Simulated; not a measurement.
# Al started on a Sr site and Sr started on a Hf site, 3.56 Å apart on the ideal sites in cubic perovskite SrHfO3, 40 atoms, charge 0

All numbers below come from an electronic-structure code, DFT, PBEsol, PAW, plane waves.

Command:

```sh
dft run in.yaml --threads 8 --pin off --max-ram 118750MiB --runs-dir r --events-out ev --progress --plain --backend cuda --devices 0,
```

The input less its lattice and atoms (starting moments on atoms near the defect: 1 μB in all):

```yaml
crystal:
  symmetry: { detect: false }
kpoints:
  mp_grid: { grid: [1, 1, 1], shift: [0.25, 0.25, 0.25] }
hamiltonian:
  xc: pbesol
magnetization:
  spin_polarized: true
scf:
  occupations: { method: fermi_dirac, width: 0.01 }
relax:
  f_tol: 0.03
  max_steps: 80
  escape_saddle: false
  adjacent_minimum: "off"
output:
  forces: true
  eigenvalues: true
  populations: true
```

Start:

```xyz
40
Lattice="8.2111 0.0000 0.0000 0.0000 8.2111 0.0000 0.0000 0.0000 8.2111" Properties=species:S:1:pos:R:3 pbc="T T T"
Sr    8.2039    8.2088    0.0176
Sr    0.0162    0.0023    4.1028
Sr    0.0078    4.1292    8.2088
Sr    0.0121    4.1035    4.1420
Sr    4.1608    8.2015    8.1924
Sr    4.1149    0.0172    4.0915
Sr    4.1205    4.0956    0.0009
Sr    2.0577    2.0816    2.0444
Al    4.1147    4.1022    4.1176
Hf    2.0912    2.0470    6.1685
Hf    2.0377    6.1571    2.0811
Hf    2.0774    6.1632    6.1422
Hf    6.1632    2.0186    2.0337
Hf    6.1200    2.0737    6.1286
Hf    6.1353    6.1740    2.0399
Hf    6.1557    6.1377    6.1319
O     2.0573    2.0710    8.2037
O     2.0719    2.0662    4.1002
O     2.0624    6.1776    0.0037
O     2.0111    6.1412    4.0871
O     6.1816    2.0536    0.0462
O     6.1652    2.0489    4.1037
O     6.2033    6.1766    8.2024
O     6.1285    6.1749    4.1040
O     8.2009    2.0424    2.0155
O     0.0099    2.0823    6.1486
O     0.0408    6.1552    2.0726
O     0.0047    6.1642    6.1587
O     4.0697    2.0560    2.0673
O     4.1085    2.0703    6.1276
O     4.1049    6.1489    2.0719
O     4.1152    6.1506    6.1718
O     2.0507    0.0122    2.0592
O     2.0777    0.0333    6.1672
O     2.0423    4.0895    2.0555
O     2.0728    4.0729    6.1451
O     6.1456    0.0112    2.0559
O     6.1438    0.0280    6.1724
O     6.1862    4.1121    2.0319
O     6.1407    4.0929    6.1430
```

Steps:

```json
{"step": "start", "energy less the first (eV)": "0.000", "largest force component (eV/Å)": "5.056"}
{"step": "1", "energy less the first (eV)": "-1.752", "largest force component (eV/Å)": "0.689"}
{"step": "2", "energy less the first (eV)": "-2.422", "largest force component (eV/Å)": "1.234"}
{"step": "3", "energy less the first (eV)": "-3.239", "largest force component (eV/Å)": "2.291"}
{"step": "4", "energy less the first (eV)": "-4.449", "largest force component (eV/Å)": "2.936"}
{"step": "5", "energy less the first (eV)": "-5.433", "largest force component (eV/Å)": "3.080"}
{"step": "6", "energy less the first (eV)": "-6.578", "largest force component (eV/Å)": "1.252"}
{"step": "7", "energy less the first (eV)": "-7.480", "largest force component (eV/Å)": "1.197"}
{"step": "8", "energy less the first (eV)": "-8.034", "largest force component (eV/Å)": "3.673"}
{"step": "9", "energy less the first (eV)": "-8.930", "largest force component (eV/Å)": "1.838"}
{"step": "10", "energy less the first (eV)": "-9.711", "largest force component (eV/Å)": "0.789"}
{"step": "11", "energy less the first (eV)": "-10.400", "largest force component (eV/Å)": "0.603"}
{"step": "12", "energy less the first (eV)": "-10.916", "largest force component (eV/Å)": "0.599"}
{"step": "13", "energy less the first (eV)": "-11.279", "largest force component (eV/Å)": "0.327"}
{"step": "14", "energy less the first (eV)": "-11.298", "largest force component (eV/Å)": "0.771"}
{"step": "15", "energy less the first (eV)": "-11.342", "largest force component (eV/Å)": "0.323"}
{"step": "16", "energy less the first (eV)": "-11.369", "largest force component (eV/Å)": "0.344"}
{"step": "17", "energy less the first (eV)": "-11.391", "largest force component (eV/Å)": "0.138"}
{"step": "18", "energy less the first (eV)": "-11.454", "largest force component (eV/Å)": "0.258"}
{"step": "19", "energy less the first (eV)": "-11.525", "largest force component (eV/Å)": "0.296"}
{"step": "20", "energy less the first (eV)": "-11.600", "largest force component (eV/Å)": "0.266"}
{"step": "21", "energy less the first (eV)": "-11.671", "largest force component (eV/Å)": "0.390"}
{"step": "22", "energy less the first (eV)": "-11.697", "largest force component (eV/Å)": "0.146"}
{"step": "23", "energy less the first (eV)": "-11.705", "largest force component (eV/Å)": "0.213"}
{"step": "24", "energy less the first (eV)": "-11.710", "largest force component (eV/Å)": "0.067"}
{"step": "25", "energy less the first (eV)": "-11.712", "largest force component (eV/Å)": "0.030"}
```

A structure on the way, about -2.42 eV from the start:

```xyz
40
Lattice="8.2111 0.0000 0.0000 0.0000 8.2111 0.0000 0.0000 0.0000 8.2111" Properties=species:S:1:pos:R:3 pbc="T T T"
Sr    8.1913    0.0011    0.0171
Sr    0.0385    0.0145    4.0609
Sr    0.0101    4.0906    0.0128
Sr    0.0448    4.0982    4.1110
Sr    4.1125    8.2095    8.1859
Sr    4.1013    0.0350    4.0734
Sr    4.0769    4.0981    0.0234
Sr    2.0846    2.0788    2.0502
Al    3.9637    3.7912    4.0218
Hf    2.0632    2.0655    6.1527
Hf    2.0349    6.1706    2.0694
Hf    2.0764    6.1563    6.1567
Hf    6.1749    2.0515    2.0250
Hf    6.1550    2.0751    6.1279
Hf    6.1415    6.1466    2.0718
Hf    6.1674    6.1713    6.1595
O     2.0859    2.0945    8.0800
O     2.0924    2.0997    4.2192
O     2.0648    6.1613    8.2042
O     2.0619    6.1548    4.1197
O     6.1350    2.0783    8.1878
O     6.1714    2.0712    4.1024
O     6.1702    6.1726    0.0213
O     6.1465    6.1796    4.1200
O     8.1044    2.0609    2.0476
O     8.2091    2.0656    6.1277
O     8.1975    6.1635    2.0723
O     0.0183    6.1678    6.1580
O     4.2438    2.1147    2.1386
O     4.1196    2.0898    6.1174
O     4.1097    6.1307    2.0684
O     4.1148    6.1686    6.1875
O     2.1091    8.0987    2.0787
O     2.0594    8.2090    6.1448
O     2.0773    4.2347    2.0628
O     2.1005    4.1270    6.1203
O     6.1187    8.2063    2.0679
O     6.1565    0.0244    6.1730
O     6.1634    4.1146    2.0700
O     6.1404    4.1250    6.1500
```

End:

```xyz
40
Lattice="8.2111 0.0000 0.0000 0.0000 8.2111 0.0000 0.0000 0.0000 8.2111" Properties=species:S:1:pos:R:3 pbc="T T T"
Sr    8.1145    8.0094    7.9441
Sr    8.1000    7.9453    4.1207
Sr    8.1559    4.2231    8.0080
Sr    0.0189    4.0543    3.9833
Sr    4.1026    8.0615    0.1064
Sr    4.1620    7.8137    4.1435
Sr    3.9730    4.0195    0.1741
Sr    1.9838    2.0158    2.0296
Al    4.1770    2.8405    4.1071
Hf    2.0717    2.0819    6.1163
Hf    1.9833    6.1593    2.0167
Hf    2.0326    6.1242    6.1270
Hf    6.2274    2.0472    2.0814
Hf    6.1960    2.0579    6.1861
Hf    6.1692    6.1364    2.0173
Hf    6.0648    6.0501    6.1583
O     2.6360    1.8227    7.9824
O     2.4083    2.9792    4.2544
O     1.9647    6.5939    8.1559
O     1.8291    6.0396    4.0743
O     6.2123    1.7797    0.0362
O     5.9860    2.8022    4.2086
O     6.1756    6.5127    8.1899
O     6.2359    6.0308    4.1019
O     8.0398    1.7888    2.7810
O     0.0037    2.3649    6.1155
O     8.1892    6.6538    1.9583
O     8.1478    5.9746    6.2285
O     4.2630    2.5501    2.3620
O     4.1580    1.7626    5.6047
O     4.0986    5.9283    1.8855
O     4.0628    6.4574    6.1902
O     2.7127    8.0637    2.2391
O     1.7270    0.0732    5.8098
O     1.6424    4.2608    1.5383
O     2.1473    4.1791    6.6496
O     5.8130    0.0366    2.3395
O     6.3872    0.0338    5.9300
O     6.5798    4.1526    1.7448
O     5.8768    4.0974    6.6697
```

Self-consistency was reached.

Time: 46 s of wall time on one NVIDIA GB300 with 8 processor threads, on a host shared with other runs; peak host memory 2 GiB.

(1) How much energy did the relaxation gain, and which atom moved most?

The moment started at 1 μB and ended at 1.0 μB; no other spin state is shown. The program warned that the state may not be the lowest. The one k point has no symmetry partners, which can distort the end along one axis.

Answers

(1) 11.71 eV in 25 steps, from a start with small random displacements (the gain also holds any tilting of the ideal host); atom 9 (Al) moved 1.26 Å, the median atom 0.32 Å (drift of the whole cell removed).
